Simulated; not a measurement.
A generator proposed this cell of Mg₅ZnTe₆.

```
Mg Zn Te
1.0
     4.17134    0.00000    0.00000
    -2.08567    3.61249    0.00000
     0.00000    0.00000   20.37650
Mg Zn Te
5 1 6
Direct
  0.00000 0.00000 0.83333
  0.00000 0.00000 0.16667
  0.00000 0.00000 0.50000
  0.00000 0.00000 0.66667
  0.00000 0.00000 0.33333
  0.00000 0.00000 0.00000
  0.33333 0.66667 0.75000
  0.33333 0.66667 0.08333
  0.33333 0.66667 0.41667
  0.66667 0.33333 0.91667
  0.66667 0.33333 0.25000
  0.66667 0.33333 0.58333
```

These are results of DFT PBE, scalar-relativistic, plane waves, PAW, not measurements. Settings: cutoff 420 eV, Γ-centred mesh 6×6×1 on the computed 12-atom cell, Gaussian smearing of 0.10 eV; no spin polarisation.

Energies over the elements count from the elements' standard structures at the same level, with no fitted energy shifts.

Q: Estimate its pressure, forces and energy as it stands.

A: The pressure is 1.4 GPa (the mean over three directions, positive in compression), the largest force is 0.44 eV/Å, and the energy is −0.70 eV/atom against the elements. The shortest distance is 2.95 Å.

Q: Is it a good guess?

A: A good one: relaxing gains under 0.03 eV/atom in 8 ionic steps and ends at −0.713 eV/atom on the finer mesh. The symmetry stays P-3m1 (No. 164). The volume per atom grows by 2.8 %, from 25.6 to 26.3 Å³. The shortest distance goes from 2.95 Å (Mg–Te and Zn–Te) to 2.92 Å (Zn–Te). Conventional cell: a = 4.217 Å, c = 20.487 Å. Mg on a site of symmetry 3m has 6 Te at 2.99 Å, 1 Zn at 3.34 Å and 1 Mg at 3.45 Å; Zn has 6 Te at 2.92 Å and 2 Mg at 3.34 Å; Te on its first site is surrounded by 6 Mg at 2.98–2.99 Å; 4 more sites not described.

The last run used a 12×12×2 mesh (in the run's order of axes) for its 12-atom cell and Gaussian smearing of 0.02 eV. These runs have no spin–orbit coupling, which can matter for Te. The reference form of Te is held partly by dispersion forces, which this level lacks. The relaxation can't lower the symmetry of the start, and the grade says only how near the guess is to its own end. A structure relaxed within its symmetry needn't be a true minimum. Another cell of Mg5ZnTe6 relaxed alike, in C2, lies 18 meV/atom lower, so this cell isn't the stable form at this level.

Wall times with 12 atoms in the input, where recorded: PBE single point, 9.3 s; PBE cell relaxation (3 runs), 47 s to 8.8 min each. They ran on one thread of Arm Neoverse V2. Launch command: `dft run input.yaml --threads 1 --pin off --max-ram 2560MiB --backend cpu --events-out ev --progress --plain --runs-dir out`. This isn't a like-for-like benchmark. The hosts were shared, and the program was a development build.
